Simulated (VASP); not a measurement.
Set up this calculation in VASP 6.6.1, as the native input.

| Property | Result |
| --- | --- |
| Task | relaxation of cell and atoms |
| Functional | PBEsol |
| Potentials or basis | VASP PAW PBE potentials, release 64 (Sr_sv, Mo_sv, O) |
| Cutoff | 700 eV |
| k mesh | 10 × 10 × 10 |
| Occupations | methfessel-paxton, width 0.1 eV |
| Spin | no spin polarisation |
| Further INCAR settings | ALGO = Fast; EDIFF = 1e-06; IBRION = 2; EDIFFG = -0.005; NSW = 60; ISIF = 3 |

The structure of SrMoO3 lies in POSCAR:

```
SrMoO3
1.0
    3.9700000000      0.0000000000      0.0000000000
    0.0000000000      3.9700000000      0.0000000000
    0.0000000000      0.0000000000      3.9700000000
Sr Mo O
1 1 3
Direct
    0.0000000000      0.0000000000      0.0000000000
    0.5000000000      0.5000000000      0.5000000000
    0.5000000000      0.5000000000      0.0000000000
    0.0000000000      0.5000000000      0.5000000000
    0.5000000000      0.0000000000      0.5000000000
```

The cell was built by a generator and needn't be a form met in nature.

These files were run (other wordings do the same):

INCAR

```
PREC     = Accurate       # precision mode
ENCUT    = 700            # plane-wave cutoff, eV
EDIFF    = 1E-6           # SCF threshold, eV
ISMEAR   = 1              # smearing method
SIGMA    = 0.1            # smearing width, eV
LREAL    = F              # projectors in reciprocal space
LASPH    = T              # aspherical terms in the spheres
NELM     = 120            # most SCF steps
ALGO     = Fast           # electronic algorithm
ISIF     = 3              # what is computed and relaxed
LWAVE    = F              # write WAVECAR
LCHARG   = F              # write CHGCAR
GGA      = PS             # functional
IBRION   = 2              # ionic algorithm
NSW      = 60             # ionic steps
EDIFFG   = -0.005         # ionic threshold
KPAR     = 2
```

KPOINTS

```
regular mesh
0
Gamma
  10 10 10
```

Potentials or basis: VASP PAW PBE potentials, release 64 (Sr_sv, Mo_sv, O).

Launch:

```bash
$ cat potpaw_PBE.64/Sr_sv/POTCAR potpaw_PBE.64/Mo_sv/POTCAR potpaw_PBE.64/O/POTCAR > POTCAR
$ mpirun -np 2 vasp_std > vasp.out
```

It gave:

| Quantity | Value |
| --- | --- |
| Relaxed volume | 12.36 Å³/atom |
| Relaxed cell | a = 3.954 Å, b = 3.954 Å, c = 3.954 Å, α = 90.00°, β = 90.00°, γ = 90.00° |
| Space group after relaxing (to 0.05 Å) | Pm-3m (No. 221) |
| Energy gained by relaxing | 1.2 meV/atom |
| Ionic steps | 3 |
| Pressure after relaxing | 0.0 GPa |
| Band gap on the k mesh | none (metal or under the smearing width) |

Caveat: the PAW data sets were made with another functional, which shifts forces and pressure a little.

Wall time 97 s on 2 MPI ranks on Intel(R) Xeon(R) 6975P-C (Granite Rapids) (shared host), peak memory 0.31 GiB a rank.
